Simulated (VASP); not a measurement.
Here is a VASP 6.6.1 calculation.

The input POSCAR:

```
H2CO
1.0
   13.0000000000      0.0000000000      0.0000000000
    0.0000000000     12.0000000000      0.0000000000
    0.0000000000      0.0000000000     12.0000000000
C O H
2 2 4
Cartesian
    5.5261000600      6.5308500000      5.5776500400
    6.6144000000      6.2843499600      6.3018500400
    7.6575999500      7.1214500400      6.3736500000
    6.8380999700      5.1848499600      7.0588500000
    5.4539999800      7.4446500000      5.0091500400
    4.7082999600      5.8255500000      5.5504500000
    8.3177000400      6.7268499600      6.9530499600
    6.0800000300      4.5973500000      6.9935499600
```

INCAR.step1

```
  ALGO = Normal
  EDIFF = 1E-5
  ENCUT = 520
  GGA = PE
  ISIF = 2
  ISMEAR = 0
  LASPH = True
  LCHARG = False
  LREAL = False
  LWAVE = True
  NELM = 80
  PREC = Accurate
  SIGMA = 0.01
```

The input INCAR.step2:

```
  AEXX = 0.25
  ALGO = Normal
  EDIFF = 1E-6
  ENCUT = 520
  HFRCUT = -1
  ISIF = 2
  ISMEAR = 0
  ISTART = 1
  IVDW = 13
  LASPH = True
  LCHARG = False
  LHFCALC = True
  LMIXTAU = True
  LREAL = False
  LWAVE = False
  METAGGA = R2SCAN
  NELM = 80
  PREC = Accurate
  PRECFOCK = Normal
  SIGMA = 0.01
  VDW_A1 = 0.4778
  VDW_A2 = 5.8779
  VDW_S6 = 1.0
  VDW_S8 = 0.8992
```

KPOINTS

```
k-points
0
Gamma
  1 1 1
```

Potentials or basis: VASP PAW PBE potentials, release 64 (C, O, H).

Launch:

```sh
$ cat potpaw_PBE.64/C/POTCAR potpaw_PBE.64/O/POTCAR potpaw_PBE.64/H/POTCAR > POTCAR
$ cp INCAR.step1 INCAR
$ mpirun -np 1 vasp_gam > vasp.out
$ cp INCAR.step2 INCAR
$ mpirun -np 1 vasp_gam > vasp.out
```

What does it give for the gap between the frontier levels?

6.31 eV.

What does it give for the dispersion energy per atom?

-0.004 eV.

Forces in eV/Å, atoms in the order of the input:
```
C    0.069  0.002  0.039
C   -0.264  0.073 -0.184
O    0.121 -0.155  0.155
O   -0.177 -0.069 -0.054
H    0.035 -0.142  0.099
H    0.145  0.092  0.023
H   -0.098  0.115 -0.118
H    0.170  0.083  0.041
```

Caveat: the PAW data sets were made with another functional, which shifts forces and pressure a little.

Run time: the r2SCAN0+D4 single point behind this (8 atoms in its input) needed 12 min (wall time) on one MPI rank of Intel Xeon 6975P-C (Granite Rapids). The host was shared with other jobs.
